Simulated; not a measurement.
# CaSi2: the cost of one run

Computed with an electronic-structure code (DFT PBE, scalar-relativistic, plane waves, PAW, unless a step's input says otherwise).

**1. The starting structure**

The structure is trigonal, space group R-3m (No. 166). The conventional cell has a = 3.838 Å, b = 3.838 Å, c = 15.836 Å, α = 90.00°, β = 90.00°, γ = 120.00°. Ca (site symmetry -3m) has 8 Si at 3.10 to 3.12 Å as nearest neighbours. Si (site symmetry 3m) is surrounded by 3 Si at 2.41 Å and 4 Ca at 3.10 to 3.12 Å.

As a file:

```
Ca Si
1.0
     1.91913    1.10801    5.27851
    -1.91913    1.10801    5.27851
     0.00000   -2.21602    5.27851
Ca Si
1 2
Direct
  0.00000 0.00000 0.00000
  0.80316 0.80316 0.80316
  0.19684 0.19684 0.19684
```

The structure comes from the Materials Project (structure only).

**2. A change within the space group**

The change: strain xx, yy, zz, yz, xz, xy = -5.8, -5.8, +0.2, +0.0, +0.0, +0.0 %; atoms moved by 0.25 Å root mean square, at most 0.31 Å.

The input, input.yaml:

```yaml
crystal:
  lattice:
    - [1.8081474038, 1.0439343903, 5.289967664]
    - [-1.8081474038, 1.0439343903, 5.289967664]
    - [0.0, -2.0878687807, 5.289967664]
  atoms:
    - { symbol: Ca, position: [0.0, 0.0, 0.0] }
    - { symbol: Si, position: [0.8224958323, 0.8224958323, 0.8224958323] }
    - { symbol: Si, position: [0.1775041677, 0.1775041677, 0.1775041677] }
basis:
  ecutwfc: 420
kpoints:
  mp_grid: { grid: [15, 15, 15] }
hamiltonian:
  xc: pbe
scf:
  occupations: { method: gaussian, width: 0.1 }
output:
  forces: true
  stress: true
  eigenvalues: true
```

Run with:

```console
dft run input.yaml --threads 1 --pin off --max-ram 1331MiB --backend cpu --events-out ev --progress --plain --runs-dir out
```

What time and memory should one allow on 1 thread of an x86-64 CPU, shared host?

About 24 s, with a peak of 0.52 GiB.
